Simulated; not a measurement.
An input:

```yaml
crystal:
  lattice:
    - [0.0, 2.4417303927, 2.4417303927]
    - [2.4417303927, 0.0, 2.4417303927]
    - [2.4417303927, 2.4417303927, 0.0]
  atoms:
    - { symbol: Mn, position: [0.125, 0.125, 0.125] }
    - { symbol: Mn, position: [0.875, 0.875, 0.875] }
hamiltonian:
  xc: pbesol
  pseudopotentials:
    kind: paw
    paw:
      Mn: "pseudopotentials/Mn.paw"
basis:
  ecutwfc: 420
  fft_grid_basis: typed
kpoints:
  mp_grid: { grid: [18, 18, 18], shift: [0, 0, 0] }
magnetization:
  spin_polarized: false
scf:
  occupations: { method: fermi_dirac, width: 0.1 }
output:
  write_density: true
  write_potential: true
  elf: true
  volumetric_format: npy
```

and its output:

```
Warning: the record states the generating functional pbe (its physics header spells it `PBE`), which answers neither for hamiltonian.xc's functional nor for the pbesol family's — results may be inconsistent (PPs are generated against a specific XC)
Engine: dft, aarch64-unknown-linux-gnu
Pseudopotentials: kind: paw
Pseudopotential: Mn, paw, valence charge 15, recommended cutoff 420 eV (normal) 
Functional definition: PBEsol
  exchange = pbesol_x
  correlation = pbesol_c
Crystal: 2 atoms, lattice volume = 29.115 Å³
Basis set: ecut = 420 eV, 537 PW (Γ)
Bands: 19, of which v1, the nominal top of the filled ones, is band 15 counted from 1 (14 counted from 0)
Symmetry: 48 space group operations
Space group: Fd-3m (ITA 227), of the structure as read, at distance tolerance 3.1e-5 Å
k-points: 195 of 5832
Non-local potential: Mn, projectors of the file, l = 0: 3, l = 1: 2, l = 2: 3, l = 3: 1
PAW form: soft (Blöchl's): semilocal exchange-correlation on the pseudo side does not see the compensation charge
PAW frozen core: Mn, regenerated for the run's functional, and the local potential with it (the file was generated under x = pbe(κ = 0.804, μ = 0.2195149727645171), c = pbe(β = 0.06672455060314922))
PAW one-centre angular grid: Mn, 590 points (default); XC on 64 Gauss nodes
Initial density: superposition of atomic densities (neutral atoms: chi_scale 0, normalization atom), corrected by the library's trained network
Initial wavefunctions: pseudopotential atomic-orbital guess
Functional: x = pbesol(κ = 0.804, μ = 0.12345679012345678), c = pbesol(β = 0.046)
SCF iter   1: F=—  HF=-7734.599296 eV  |F-HF|=—  |Δ(HF+E_count)|=         —  Δρ=1.11e-2  dr2=1.51e-2  ethr=1.77e-3  ⟨swp⟩=3.1  Hψ=13796  notcnv=0
SCF iter   2: F=—  HF=-7734.596834 eV  |F-HF|=—  |Δ(HF+E_count)|=   2.46e-3  Δρ=3.78e-3  dr2=1.51e-3  ethr=5.02e-5  ⟨swp⟩=2.3  Hψ=8312  notcnv=0
SCF iter   3: F=—  HF=-7734.597181 eV  |F-HF|=—  |Δ(HF+E_count)|=   3.47e-4  Δρ=1.75e-3  dr2=3.96e-4  ethr=5.03e-6  ⟨swp⟩=1.1  Hψ=3727  notcnv=0
SCF iter   4: F=—  HF=-7734.597336 eV  |F-HF|=—  |Δ(HF+E_count)|=   1.56e-4  Δρ=2.78e-4  dr2=1.51e-5  ethr=1.32e-6  ⟨swp⟩=1.4  Hψ=3783  notcnv=0
SCF iter   5: F=—  HF=-7734.597341 eV  |F-HF|=—  |Δ(HF+E_count)|=   4.66e-6  Δρ=6.53e-5  dr2=1.66e-6  ethr=5.04e-8  ⟨swp⟩=2.4  Hψ=5839  notcnv=0
SCF iter   6: F=-7734.597341 eV  HF=-7734.597341 eV  |F-HF|=2.38e-8  |Δ(HF+E_count)|=   3.74e-7  Δρ=9.20e-6  dr2=3.95e-8  ethr=3.33e-10  ⟨swp⟩=1.9  Hψ=10613  notcnv=0
SCF 1 converged in 6 iterations: F = -7734.597341 eV  dr2 = 3.95e-8
SCF converged after 6 iterations
Free energy (F): -7734.597341 eV
Harris-Foulkes:  -7734.597341 eV  (|F-HF|=2.38e-8)
Internal energy: -7734.533705 eV  (E = F + TS)
E sigma→0 (E₀):  -7734.565523 eV
Entropy (-TS):   -0.063636 eV (-31.818 meV/atom)
Fermi energy:    13.569813 eV
--- Per-component energies (eV) ---
  E_band       = -500.696118
  E_kinetic    = 620.628678
  E_local      = -4280.345251  (includes V_loc(G=0)·N_el)
  E_nonlocal   = 485.000088
  E_hartree    = 1781.183434
  E_xc         = -227.463707
  E_vxc        = -292.531934  (∫ρ·V_xc dr)
  E_paw        = -2540.018108  (= ΣΔE_a)
  E_vpaw       = -595.826778  (= ΣTr[D̂ρ^β])
  E_aug_tail   = -0.000019  (compensation charges beyond the density's cutoff)
  E_ewald      = -3573.858118
  E_core_change = 0.339301  (= ΣΔE_core)
  E_smearing   = -0.063636  (= −TS)
  E_closure    = 0.000000  (closes the sum)
  Σ components = -7734.597341   (vs F -7734.597341, Δ=0.00e0)
--- Band table (eV; the first three rows and the last of 195) ---
  k-point 0: bands = ["-65.1477", "-64.5750", "-34.1959", "-34.1959", "-34.1959", "-33.3885", "-33.3885", "-33.3885", "7.2963", "11.3081", "11.3081", "11.7949", "11.7949", "11.7949", "14.0203", "14.0203", "14.0203", "15.9635", "15.9635"]
  k-point 1: bands = ["-65.1445", "-64.5783", "-34.1992", "-34.1992", "-34.1959", "-33.3890", "-33.3852", "-33.3852", "7.3615", "11.2701", "11.2701", "11.7980", "11.8529", "11.8529", "13.9753", "14.0130", "14.0130", "15.9631", "15.9631"]
  k-point 2: bands = ["-65.1349", "-64.5879", "-34.2084", "-34.2084", "-34.1957", "-33.3906", "-33.3759", "-33.3759", "7.5546", "11.1982", "11.1982", "11.8100", "11.9775", "11.9775", "13.8431", "13.9989", "13.9989", "15.9605", "15.9605"]
  k-point 194: bands = ["-64.8624", "-64.8624", "-34.3938", "-34.3938", "-33.7956", "-33.7956", "-33.1960", "-33.1960", "10.3275", "10.3275", "12.2452", "12.2452", "12.8694", "12.8694", "13.2921", "13.2921", "16.1875", "16.1875", "17.6207"]
```

Cost: the run behind this (2 atoms in its input) took 3 s on 2 threads (processor not recorded). The program was a development build.
